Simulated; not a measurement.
All numbers below come from DFT PBE, scalar-relativistic, plane waves, PAW. All cells share a 420 eV cutoff and Γ-centred k meshes spaced about 0.3 Å⁻¹ or finer (0.25 for metals, 2π included). No spin polarisation.

These are static total energies at zero pressure.

Compare these two cells of MgCd3Se4, each relaxed at this level.

A. Space group P3m1 (No. 156), trigonal, a = 4.353 Å, c = 14.161 Å. Mg has 4 Se at 2.61–2.63 Å; around Cd on its first site lie 4 Se at 2.67–2.69 Å; Cd on its second site has 4 Se at 2.67–2.69 Å; Cd on its third site has 4 Se at 2.67–2.68 Å; Se on its first site is surrounded by 1 Mg at 2.61 Å and 3 Cd at 2.67 Å; 3 more sites not described.

B. Space group I-42m (No. 121), tetragonal, a = 6.145 Å, c = 12.286 Å. Mg is surrounded by 4 Se at 2.60 Å; Cd on a site of symmetry -4 has 4 Se at 2.68 Å; around Cd on a site of symmetry -42m lie 4 Se at 2.68 Å; Se has 1 Mg at 2.60 Å and 3 Cd at 2.68 Å.

Task: Which would you expect to be lower, and how large is the difference?

Result: They are level within the accuracy (1 meV/atom apart, with B the lower in these runs). A has Mg and Cd ordered on wurtzite sites, space group P3m1 (No. 156), 29.0 Å³/atom and a gap of 0.87 eV on its mesh; B has Mg and Cd ordered on zinc blende sites, space group I-42m (No. 121), 29.0 Å³/atom and a gap of 0.99 eV. Both come from trial cells of a structure search.

Kohn–Sham gaps at this level usually fall short of measured ones. With atoms moved at random, B came back. A had no clear such test and can be a saddle point.

Timing: of two of the runs behind this (PBE cell relaxation; inputs of 8 atoms), the shorter took 2.5 min of wall time and the longer 4.3 min, on one thread of Arm Neoverse V1. Launch command: `dft run input.yaml --threads 1 --pin off --max-ram 2560MiB --backend cpu --events-out ev --progress --plain --runs-dir out`. The hosts were shared with other jobs. The program was a development build.
